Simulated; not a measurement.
# Au-Re-Re-Au stack of (111) layers: electron–phonon coupling and resistivity, part 3 of 5

Wanted: the electron–phonon coupling λ, α²F(ω) and the phonon-limited resistivity of Au-Re-Re-Au stack of (111) layers, on meshes from cheap to dear.

DFT PBE, scalar-relativistic, plane waves, PAW; PAW set soft_1.

So far. Step 5 (Phonons by linear response: q 2×2×1, k 6×6×1): Among the solved wavevectors the lowest mode, translations apart, is 26.1 cm⁻¹, so these are real on this k mesh.

## Step 6: Resistivity: q 2×2×1, k 6×6×1, scattering 12×12×1

The cheapest meshes give a first estimate and the cost of a run.

File input.yaml:

```yaml
crystal:
  lattice:
    - [2.7874872313, -2.9263e-06, 0.0]
    - [-1.3937410814, 2.4140362182, 0.0]
    - [0.0, 0.0, 37.2713395577]
  atoms:
    - { symbol: Au, position: [0.0, 0.0, 0.1427196528] }
    - { symbol: Re, position: [0.3333333333, 0.6666666667, 0.2102716631] }
    - { symbol: Re, position: [0.6666666667, 0.3333333333, 0.2655811024] }
    - { symbol: Au, position: [0.0, 0.0, 0.3331331126] }
  periodic: [true, true, false]
kpoints:
  mp_grid: { grid: [6, 6, 1] }
hamiltonian:
  xc: pbe
  pseudopotentials: { kind: paw, paw: { folder: soft_1 } }
scf:
  occupations: { method: methfessel_paxton, width: 0.2 }
output:
  eigenvalues: true
phonons:
  method: dfpt
  qmesh: [2, 2, 1]
  temperatures: { t_max: 1000, t_step: 50 }
  qpath:
    path:
      - [0.0, 0.0, 0.0]
      - [0.5, 0.0, 0.0]
      - [0.33333333, 0.33333333, 0.0]
      - [0.0, 0.0, 0.0]
    npoints: 10
  electrical_resistivity:
    mesh: [12, 12, 1]
    temperatures: [20.0, 50.0, 77.0, 100.0, 150.0, 200.0, 300.0, 400.0, 600.0, 800.0]
  superconductivity: { mesh: [12, 12, 1], eliashberg_equations: false }
  electron_occupations: "off"
```

On the command line:

```bash
> dft run input.yaml --threads 4 --pin off --max-ram 12288MiB --backend cpu --events-out ev --progress --plain --runs-dir out
```

Numbers of over 12 decimals in the logs are rounded to 6 here.

What it wrote:

```text
[...]
Crystal: 4 atoms, lattice volume = 250.802 Å³
Basis set: ecut = 420 eV, 4961 PW (Γ), exchange–correlation on 40×40×500 points (8 copies of the dense FFT grid, shifted against one another)
Bands: 41, of which v1, the nominal top of the filled ones, is band 34 counted from 1 (33 counted from 0)
Symmetry: 12 space group operations
k-points: 7 of 36 (irreducible under 6 space group operations, time reversal used)
[...]
SCF iter   1: F=—  HF=-48044.349540 eV  |F-HF|=—  |Δ(HF+E_count)|=         —  Δρ=6.33e-2  dr2=6.81e1  ethr=3.10e-3  ⟨swp⟩=14.9  Hψ=2138  notcnv=0
[...]
SCF iter  15: F=-48039.780865 eV  HF=-48039.780865 eV  |F-HF|=2.18e-11  |Δ(HF+E_count)|=  6.77e-10  S|Δr|=    0.00e0  Δρ=4.10e-8  dr2=3.60e-12  ethr=1.00e-12  ⟨swp⟩=22.0  Hψ=2835  notcnv=0
SCF 1 converged in 15 iterations: F = -48039.780865 eV  dr2 = 3.60e-12
[...]
k-points: 7 of 36
SCF iter   1: F=—  HF=-48044.349540 eV  |F-HF|=—  |Δ(HF+E_count)|=         —  Δρ=6.33e-2  dr2=6.81e1  ethr=3.10e-3  ⟨swp⟩=14.9  Hψ=2138  notcnv=0
[...]
SCF iter  15: F=-48039.780865 eV  HF=-48039.780865 eV  |F-HF|=3.57e-10  |Δ(HF+E_count)|=  6.84e-10  S|Δr|=    0.00e0  Δρ=4.06e-8  dr2=3.53e-12  ethr=1.00e-12  ⟨swp⟩=3.6  Hψ=1179  notcnv=0
SCF 2 converged in 15 iterations: F = -48039.780865 eV  dr2 = 3.53e-12
[...]
SCF converged after 15 iterations
[...]
Free energy (F): -48039.780865 eV
[...]
Internal energy: -48039.787851 eV  (E = F + TS)
E sigma→0 (E₀):  -48039.782611 eV
Entropy (-TS):   0.006987 eV (1.747 meV/atom)
Fermi energy:    -4.853356 eV
[...]
--- Band table (eV; the first three rows and the last of 7) ---
  k-point 0: bands = [... 30 lower, -6.2439, -6.2439, -6.0544, -5.9265, -5.9265, -5.8967, -4.5247, -3.3235, ... 3 higher]
  k-point 1: bands = [... 30 lower, -7.0886, -6.6084, -5.8817, -5.5860, -5.2066, -4.9620, -4.4126, -3.4135, ... 3 higher]
  k-point 2: bands = [... 30 lower, -7.3498, -6.1009, -5.4777, -5.3828, -4.7173, -2.9999, -2.6658, -1.9187, ... 3 higher]
  k-point 6: bands = [... 30 lower, -6.0256, -6.0256, -5.6676, -3.3229, -2.2649, -2.2649, -0.8284, -0.1555, ... 3 higher]
[...]
ASR residual: 4.563e-5 → 0.000e0 eV/Å²; symmetrization residual: 1.634e-6 eV/Å²
[...]
ASR residual per site (eV/Å²): 4.56e-5 1.00e-5 1.01e-5 4.55e-5
[...]
--- Phonons (arbitrary-q DFPT): 2 irreducible q on the 2×2×1 mesh ---
[...]
interpolated dispersion: 31 rows × 12 modes
[...]
--- Electrical resistivity: potentials and phonons of a 2×2×1 supercell ---
  scattering by harmonic phonons alone, with no dipole-dipole term; scattering by other electrons, impurities, surfaces and spin disorder is left out, and so is spin–orbit coupling
  the resistivity is that of a variational response, whose dependence on the energy is improved iteratively
  tensors lie in the sheet's plane, the Hall coefficient along its normal; that, the resistivity and the plasma energy are of the whole cell, vacuum included; the cell is 37.271 Å high
  at the Fermi level of each mesh (of a tensor half of its trace):
           mesh   spin    states/(eV spin)  plasma energy (eV)         λ      λ_tr    ħω_log (meV)
        12×12×1                     1.1969              3.2766    0.3919    0.4055          12.248
          6×6×1                     1.2568              3.6366    0.4253    0.4315          13.192
          3×3×1                     0.7020              2.8895    0.2905    0.3292          14.095
  resistivity on the deck's mesh, µΩ·cm:
     T (K)       trace/2  mesh converged            xx            yy            zz    lowest order   relaxation time
     20.00     1.7492e-1              no     1.7492e-1     1.7492e-1      0.0000e0       2.7599e-1         2.0111e-1
     50.00      2.9938e0              no      2.9938e0      2.9938e0      0.0000e0        3.5538e0          3.0069e0
     77.00      7.2624e0              no      7.2624e0      7.2624e0      0.0000e0        8.0113e0          7.1098e0
    100.00      1.1074e1              no      1.1074e1      1.1074e1      0.0000e0        1.1941e1          1.0761e1
    150.00      1.9005e1              no      1.9005e1      1.9005e1      0.0000e0        2.0238e1          1.8376e1
    200.00      2.6516e1              no      2.6516e1      2.6516e1      0.0000e0        2.8229e1          2.5605e1
    300.00      4.1034e1              no      4.1034e1      4.1034e1      0.0000e0        4.3921e1          3.9590e1
    400.00      5.5476e1              no      5.5476e1      5.5476e1      0.0000e0        5.9994e1          5.3510e1
    600.00      8.4991e1              no      8.4991e1      8.4991e1      0.0000e0        9.4951e1          8.2019e1
    800.00      1.1497e2              no      1.1497e2      1.1497e2      0.0000e0        1.3313e2          1.1105e2
  sheet resistance at 20 K: 0.4693 Ω
  mean free path at 20 K (of a tensor half of its trace): 2253 nm by what each carries, 1601 by the Fermi surface alone
  sheet resistance at 50 K: 8.032 Ω
[...]
sheet resistance at 77 K: 19.49 Ω
[...]
sheet resistance at 100 K: 29.71 Ω
[...]
sheet resistance at 150 K: 50.99 Ω
[...]
sheet resistance at 200 K: 71.14 Ω
[...]
sheet resistance at 300 K: 110.1 Ω
[...]
sheet resistance at 400 K: 148.8 Ω
[...]
sheet resistance at 600 K: 228.0 Ω
[...]
sheet resistance at 800 K: 308.5 Ω
[...]
Hall coefficient in a weak field at 800 K (along the normal): 3.560e-10 m³/C (as a tensor it moves by 5.3 % between the two finest meshes); by each state's relaxation time: 2.333e-10 m³/C; by a constant relaxation time: (none: it, or that of a finer mesh, parts from a neighbouring mesh's by over half of the finer one's)
  the resistivity times a path that all electrons share, by the Fermi surface of the deck's mesh alone (half of the trace): 2.800e-15 Ω·m²
  not converged in the mesh (λ; λ_tr; the resistivity at 20 K by 30.83 %; the resistivity at 50 K by 17.11 %; the resistivity at 77 K by 13.86 %; the resistivity at 100 K by 12.78 %; the resistivity at 150 K by 11.96 %; the resistivity at 200 K by 11.84 %; the resistivity at 300 K by 12.05 %; the resistivity at 400 K by 12.31 %; the resistivity at 600 K by 12.36 %; the resistivity at 800 K by 12.83 %): between neighb [...]
  vibrations of 4 cells: unjudged by the run; compare a larger repeat
  the changes of the potential over all sites missed a rigid shift's by 0.27 % (the site terms' by 0.02 %)
  between the force constants' wavevectors the phonons are obtained by Fourier interpolation alone: phonons.electron_occupations is off
--- Superconductivity: potentials and phonons of a 2×2×1 supercell ---
  pairing by harmonic phonons, in the closed forms alone; spin fluctuations are left out, and so is spin–orbit coupling
           mesh         λ    ħω_log (meV)  μ* declared at (meV)
        12×12×1    0.3919          12.248               14.714
          6×6×1    0.4253          13.192               15.382
          3×3×1    0.2905          14.095               16.118
  λ by the species' shares of the modes' patterns: Au 0.1496, Re 0.2423
  transition temperature on the deck's mesh (K), isotropic and anisotropic, restricted to the Fermi surface (FSR) and over the full bandwidth (FBW), and the last with the density of states resolved in a narrower window:
        μ*   McMillan   Allen–Dynes      iso. FSR      iso. FBW    aniso. FSR    aniso. FBW  narrow window
      0.08      0.839         0.853             -             -             -             -              -
      0.10      0.530         0.538             -             -             -             -              -
      0.12      0.304         0.309             -             -             -             -              -
      0.13      0.221         0.224             -             -             -             -              -
      0.14      0.154         0.156             -             -             -             -              -
      0.16      0.066         0.066             -             -             -             -              -
      0.20      0.005         0.005             -             -             -             -              -
  not judged without the Eliashberg equations: between neighbouring meshes, the two finest first, λ moves by 8.54 % and 31.71 %
  vibrations of 4 cells: unjudged by the run; compare a larger repeat
[...]
```

Wall time 2.3 min (4 threads of Arm Neoverse V2, shared host); peak memory 2.4 GiB.

This step gave:

```yaml
cell_height: 37.27 Å
sheet_resistance_300k: 110.1 Ω/square, mean in the plane
resistivity_at_300_k: 41.03 μΩ cm, mean of the axes, of the whole cell with its vacuum
coupling_constant_lambda: 0.3919
density_of_states_at_the_fermi_level: 1.197 states/eV a spin and cell
log_mean_phonon_energy_omega_log: 12.25 meV
transport_coupling_constant_lambda_tr: 0.4055, 0.4055, 0 (xx, yy, zz)
drude_plasma_energy: 3.277, 3.277, 0 eV (xx, yy, zz), of the whole cell with its vacuum
second_moment_phonon_energy_omega: 14.71 meV
```

Solved on the 2×2×1 mesh alone; all other wavevectors are interpolated. The phonon branches at the labelled points (cm⁻¹):

```csv
point,branch 1,branch 2,branch 3,branch 4,branch 9,branch 10,branch 11,branch 12
Γ,0,0,0,26,97,130,130,237
halfway,52,61,64,64,124,129,162,211
M,60,65,85,87,170,170,186,187
halfway,61,65,108,109,163,164,181,181
K,61,65,123,123,144,165,171,171
halfway,56,64,79,79,132,139,164,204
Γ,0,0,0,26,97,130,130,237
```

The Eliashberg function α²F has structure finer than the step of the table below, so its rows give means over 1 meV, whole bins alone (the curve runs from 0.115 to 29.3 meV). Peaks (meV: height): α²F 7.9: 0.313, 11.8: 0.202, 14.6: 0.339, 16.2: 0.377, 18.2: 0.302, 21.5: 0.256, 23.1: 0.245; α²F tr 7.9: 0.252, 11.8: 0.253, 14.6: 0.387, 15.9: 0.325, 18.2: 0.337, 21.5: 0.293, 23.1: 0.318.

The Eliashberg function α²F by phonon energy; means over each step:

```csv
phonon energy (meV),α²F,α²F tr
1,3.1e-4,2.1e-4
2,0.00201,0.00140
3,0.00564,0.00370
4,0.0111,0.00743
5,0.0228,0.0165
6,0.0398,0.0313
7,0.0867,0.0770
8,0.197,0.178
9,0.0400,0.0365
10,0.0562,0.0556
11,0.0937,0.103
12,0.164,0.208
13,0.147,0.181
14,0.186,0.203
15,0.185,0.201
16,0.253,0.232
17,0.152,0.149
18,0.163,0.173
19,0.121,0.141
20,0.102,0.126
21,0.103,0.115
22,0.174,0.216
23,0.168,0.219
24,0.0568,0.0712
25,0.0482,0.0501
26,0.0329,0.0332
27,0.0197,0.0202
28,0.0155,0.0123
```

Of the whole cell with its vacuum, so only the sheet resistance is a property of the layer; the means are those of the plane. Resistivity, by row:

```csv
T (K),ρ_xx (μΩ cm),ρ_yy,ρ_zz,"ρ by Ziman's lowest order, mean","ρ by relaxation times, mean",within 2 % of the coarser mesh
20,0.1749,0.1749,-,0.276,0.2011,no
50,2.994,2.994,-,3.554,3.007,no
77,7.262,7.262,-,8.011,7.11,no
100,11.07,11.07,-,11.94,10.76,no
150,19,19,-,20.24,18.38,no
200,26.52,26.52,-,28.23,25.6,no
300,41.03,41.03,-,43.92,39.59,no
400,55.48,55.48,-,59.99,53.51,no
600,84.99,84.99,-,94.95,82.02,no
800,115,115,-,133.1,111.1,no
```

The cell's resistivity over its height. Sheet resistance, along x against temperature:

```csv
temperature (K),"sheet resistance, along x (Ω/square)"
20,0.469
50,8.03
77,19.5
100,29.7
150,51.0
200,71.1
300,110
400,149
600,228
800,308
```

Some points of the scattering mesh along the symmetry lines, up to three branches each (those of largest λ), at most 39 rows; the frequencies are those of the scattering step, which can differ from the solved and plainly interpolated ones; single rows converge slowly. Mode couplings:

```csv
q1,q2,q3,branch,ħω (meV),λ_q,half width (meV)
0.1667,0,0,1,4.51,0.0634,0.00484
0.1667,0,0,10,16.03,0.0454,0.0438
0.1667,0,0,11,18.23,0.046,0.0575
0.4167,0,0,5,11.43,0.058,0.0285
0.4167,0,0,6,14.06,0.0906,0.0674
0.4167,0,0,8,18.46,0.0447,0.0573
0.4167,0.1667,0,5,13.91,0.0478,0.0348
0.4167,0.1667,0,6,14.58,0.0857,0.0685
0.4167,0.1667,0,12,22.42,0.0441,0.0834
0.1667,0.1667,0,5,10.18,0.0801,0.0312
0.1667,0.1667,0,7,15.01,0.0628,0.0532
0.1667,0.1667,0,10,17.21,0.0538,0.0599
```

The Eliashberg function α²F has structure finer than the step of the table below, so its rows give means over 1 meV, whole bins alone (the curve runs from 0.115 to 29.3 meV). Peaks (meV: height): α²F 7.9: 0.313, 11.8: 0.202, 14.6: 0.339, 16.2: 0.377, 18.2: 0.302, 21.5: 0.256, 23.1: 0.245; Au 7.9: 0.299, 11.8: 0.0665; Re 14.6: 0.300, 15.3: 0.14, 16.2: 0.355, 18.2: 0.250, 19.6: 0.108, 21.5: 0.246, 23.1: 0.241.

The Eliashberg function α²F by phonon energy; means over each step:

```csv
phonon energy (meV),α²F,Au,Re
1,3.1e-4,1.4e-4,1.3e-4
2,0.00201,0.00109,9.0e-4
3,0.00564,0.00316,0.00247
4,0.0111,0.00685,0.00431
5,0.0228,0.0141,0.00876
6,0.0398,0.0254,0.0145
7,0.0867,0.0711,0.0156
8,0.197,0.179,0.0180
9,0.0400,0.0229,0.0171
10,0.0562,0.0264,0.0297
11,0.0937,0.0420,0.0517
12,0.164,0.0526,0.111
13,0.147,0.0404,0.106
14,0.186,0.0333,0.153
15,0.185,0.0369,0.148
16,0.253,0.0255,0.227
17,0.152,0.0267,0.126
18,0.163,0.0356,0.128
19,0.121,0.0439,0.0774
20,0.102,0.0347,0.0675
21,0.103,0.0176,0.0854
22,0.174,0.00561,0.168
23,0.168,0.00337,0.165
24,0.0568,2.6e-4,0.0565
25,0.0482,1.5e-4,0.0481
26,0.0329,1.0e-4,0.0328
27,0.0197,8.1e-5,0.0196
28,0.0155,0,0.0155
```

λ by element:

```csv
share in the modes' patterns,λ
Au,0.1496
Re,0.2423
```

λ by pair of elements:

```csv
motions of the sites of,λ
Au-Au,0.08595
Au-Re,-0.01647
Re-Re,0.3224
```

Largest shares of lambda; single rows converge slowly. Strongest modes:

```csv
q1,q2,q3,star,branch,ħω (meV),λ_q,half width (meV)
0.08333,0.1667,0,12,1,5.74,0.09287,0.01151
0.25,0.3333,0,12,3,14.26,0.07196,0.05503
0.08333,0.4167,0,12,6,14.52,0.07193,0.05704
0,0.08333,0,6,2,2.863,0.13,0.004008
0.08333,0.1667,0,12,7,13.18,0.06341,0.04142
0.25,0.3333,0,12,4,15.4,0.05646,0.05036
0.08333,0.1667,0,12,5,8.243,0.05449,0.01392
0.08333,0.3333,0,12,6,13.35,0.05342,0.03579
```

300 K. Table of cumulative share of the conductivity, along x by mean free path:

```csv
mean free path (nm),"cumulative share of the conductivity, along x"
1.12,0.00287
1.26,0.00489
1.41,0.00570
1.58,0.00612
1.78,0.00663
2.00,0.00795
2.24,0.0114
2.51,0.0176
2.82,0.0316
3.16,0.0434
3.55,0.0638
3.98,0.0736
4.47,0.0923
5.01,0.121
5.62,0.170
6.31,0.287
7.08,0.367
7.94,0.430
8.91,0.541
10,0.763
11.2,0.856
12.6,0.926
```

Resistivity by mesh:

```csv
mesh,T (K),mean rho (μΩ cm)
12x12x1,20,0.1749
12x12x1,300,41.03
12x12x1,800,115
6x6x1,20,0.121
6x6x1,300,36.09
6x6x1,800,100.2
3x3x1,20,0.07731
3x3x1,300,41.14
3x3x1,800,115.2
```

No LO-TO term; unit eigenvectors of the mass-weighted matrix. Modes at Γ, with each element's share of the kinetic energy:

```csv
mode,frequency (cm⁻¹),symmetry,Au %,Re %
1,0.0,unnamed,51,49
2,0.0,unnamed,51,49
3,0.0,unnamed,51,49
4,26.1,Eg,100,0
5,26.1,Eg,100,0
6,36.9,Eu,49,51
7,36.9,Eu,49,51
8,69.5,A1g,100,0
9,96.6,A2u,49,51
10,129.5,Eg,0,100
11,129.5,Eg,0,100
12,236.9,A1g,0,100
```

Displacements in mode 5 (26.1 cm⁻¹), the largest set to 1:
```
Au1 -0.87 -1.00  0.00
Re2 -0.01 -0.02  0.00
Re3  0.01  0.02  0.00
Au4  0.87  1.00  0.00
```

Displacements in mode 12 (236.9 cm⁻¹), the largest set to 1:
```
Au1  0.00  0.00 -0.05
Re2  0.00  0.00  1.00
Re3  0.00  0.00 -1.00
Au4  0.00  0.00  0.05
```

Some states were left unconverged by the eigensolver. By its own test the run is not converged in the mesh. λ = 0.392 and 110 Ω per square at 300 K. The run's own test puts 12 % between its two finest meshes on the component of the resistivity at 300 K that moves most, so it is not converged. By the run's own test λ moves by 9 % between its two finest scattering meshes.

(Part 3 of 5 ends here.)

[Logs are printed without paths, hosts, clocks, repeated set-up lines and the standing remarks that a program may print on its own settings, such as how far it seeks lower states.]

[Hosts, paths, dates, database ids (printed as entryN), source tags and the programs' standing remarks are cut or masked in the printed files.]
